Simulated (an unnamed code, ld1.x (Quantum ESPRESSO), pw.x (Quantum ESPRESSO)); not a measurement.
**Equation-of-state test of one PAW potential (K)**

```
Element                 : K (Z = 19)
Generator               : ld1.x (Quantum ESPRESSO) 7.5
Type                    : PAW
Functional              : LDA (PW92)
Relativity              : scalar-relativistic
Frozen core             : [Ne]
Valence charge          : 9
Reference configuration : 3s2 3p6 4s0.75 4p0.25
Partial waves           : 3s (bound): rcut 1.75, rcutus 1.85 bohr; 4s (bound): rcut 1.75, rcutus 1.85 bohr; 3p (bound): rcut 2.30, rcutus 2.55 bohr; 4p (bound): rcut 2.30, rcutus 2.55 bohr; 3d channel at 0.05 Ry: rcut 1.90, rcutus 2.20 bohr; 3d channel at 0.45 Ry: rcut 1.90, rcutus 2.20 bohr
Local potential         : all-electron potential smoothed inside 1.85 bohr (lloc = -2)
Core correction         : Bessel-smoothed model core, default radius (core density twice the valence density)
Augmentation charge     : PSQ, inside the norm-conserving radii
```

Atomic tests: cutoffs needed: 15 Ry and 21 Ry (the cutoffs (Ry, on a coarse ladder) from which the occupation-weighted sum of valence levels, in a spherical-Bessel basis at the reference potential, stays within 10 and 1 mRy of its value at 400 Ry); ghost test: no extra level below or beside the all-electron valence levels (s, p, d, f tested) (spherical-Bessel basis up to 400 Ry, 20 bohr box); configuration tests: test run stopped at test 4 of 8 (negative rho).

Crystal test: diamond K in pw.x 7.5, no spin, 8³ k-points, Fermi–Dirac smearing 0.01 Ry, cutoffs 40/320 Ry. The reference is all-electron LAPW (unnamed code) with the same functional, mesh and smearing; V0 and B0 come from Birch–Murnaghan fits to the pressures at five volumes. Errors are pseudo minus all-electron; Δ is the rms difference of the E(V) curves that follow from these fits, minima aligned, over ±6 % about the mean V0. Mesh and smearing are coarse, so the numbers serve the comparison and aren't converged zero-temperature values; the lattice is a test structure that the element need not adopt.

All-electron: a0 = 9.160 Å (V0 = 96.07 Å³/atom), B0 = 1.5 GPa.

Q: How far does the potential miss the all-electron equation of state?

A: mean pressure error (GPa): +0.01; a0 (Å): 9.173; a0 error (%): +0.15; B0 error (%): -1.6; Δ (meV/atom): 0.1. Atomic configuration tests: test run stopped at test 4 of 8 (negative rho).

| V (Å³/atom) | P all-electron (GPa) | P pseudo (GPa) |
| --- | --- | --- |
| 91.411 | 0.08 | 0.09 |
| 93.816 | 0.04 | 0.04 |
| 96.222 | -0.00 | 0.00 |
| 98.628 | -0.04 | -0.03 |
| 101.033 | -0.07 | -0.07 |

Q: At the middle volume, how do free energy and pressure move when the wave cutoff is lowered (ecutrho held at 320 Ry)?

A:

```
cutoff (Ry)  shift of F (meV/atom)  shift of P (GPa)
         18                  +33.2             -0.21
         24                   +7.2             -0.02
         32                   +1.4             -0.02
```

Input at the middle volume:

```
&control
  calculation='scf', prefix='x', pseudo_dir='./', outdir='./tmp', tstress=.true., disk_io='low'
/
&system
  ibrav=0, nat=2, ntyp=1, ecutwfc=40, ecutrho=320, nbnd=17,
  occupations='smearing', smearing='fd', degauss=0.01
/
&electrons
  conv_thr=1e-09, mixing_beta=0.4, electron_maxstep=70
/
ATOMIC_SPECIES
K 1.0 K.UPF
CELL_PARAMETERS angstrom
  0.00000000 4.58238379 4.58238379
  4.58238379 0.00000000 4.58238379
  4.58238379 4.58238379 0.00000000
ATOMIC_POSITIONS crystal
K 0.0000 0.0000 0.0000
K 0.2500 0.2500 0.2500
K_POINTS automatic
8 8 8 0 0 0
```

```bash
pw.x < K.scf.in > K.scf.out
```

Lines of the output:

```
Message from routine setup:
     using ibrav=0 with symmetry is DISCOURAGED, use correct ibrav instead
     lattice parameter (alat)  =      12.2463  a.u.
     unit-cell volume          =    1298.6765 (a.u.)^3
     number of electrons       =        18.00
     number of Kohn-Sham states=           17
     kinetic-energy cutoff     =      40.0000  Ry
     charge density cutoff     =     320.0000  Ry
     scf convergence threshold =      1.0E-09
     Exchange-correlation= SLA  PW   NOGX NOGC
     number of k points=    29  Fermi-Dirac smearing, width (Ry)=  0.0100
     iteration #  1     ecut=    40.00 Ry     beta= 0.40
     total energy              =    -219.71108167 Ry
     estimated scf accuracy    <       0.00550567 Ry
     iteration #  2     ecut=    40.00 Ry     beta= 0.40
     total energy              =    -219.71083978 Ry
     estimated scf accuracy    <       0.00099650 Ry
     iteration #  3     ecut=    40.00 Ry     beta= 0.40
     total energy              =    -219.71113913 Ry
     estimated scf accuracy    <       0.00003592 Ry
     iteration #  4     ecut=    40.00 Ry     beta= 0.40
     total energy              =    -219.71116182 Ry
     estimated scf accuracy    <       0.00000063 Ry
     iteration #  5     ecut=    40.00 Ry     beta= 0.40
     total energy              =    -219.71116273 Ry
     estimated scf accuracy    <       0.00000015 Ry
     iteration #  6     ecut=    40.00 Ry     beta= 0.40
     total energy              =    -219.71116278 Ry
     estimated scf accuracy    <       0.00000003 Ry
     iteration #  7     ecut=    40.00 Ry     beta= 0.40
     total energy              =    -219.71116277 Ry
     estimated scf accuracy    <       0.00000001 Ry
     iteration #  8     ecut=    40.00 Ry     beta= 0.40
     total energy              =    -219.71116277 Ry
     estimated scf accuracy    <          1.9E-09 Ry
     iteration #  9     ecut=    40.00 Ry     beta= 0.40
     the Fermi energy is     0.5809 ev
!    total energy              =    -219.71116277 Ry
     estimated scf accuracy    <          9.0E-12 Ry
     smearing contrib. (-TS)   =      -0.00679530 Ry
     The total energy is F=E-TS. E is the sum of the following terms:
     one-electron contribution =     -87.45627577 Ry
     hartree contribution      =      50.99102327 Ry
     xc contribution           =     -55.04684041 Ry
     ewald contribution        =     -50.38779869 Ry
     one-center paw contrib.   =     -77.80447588 Ry
     convergence has been achieved in   9 iterations
          total   stress  (Ry/bohr**3)                   (kbar)     P=        0.04
```

The run at the middle volume (29 k-points, 9 iterations) took about 92 s on one core of a shared host (Neoverse-V1, 32 threads, 247 GiB, load 31).
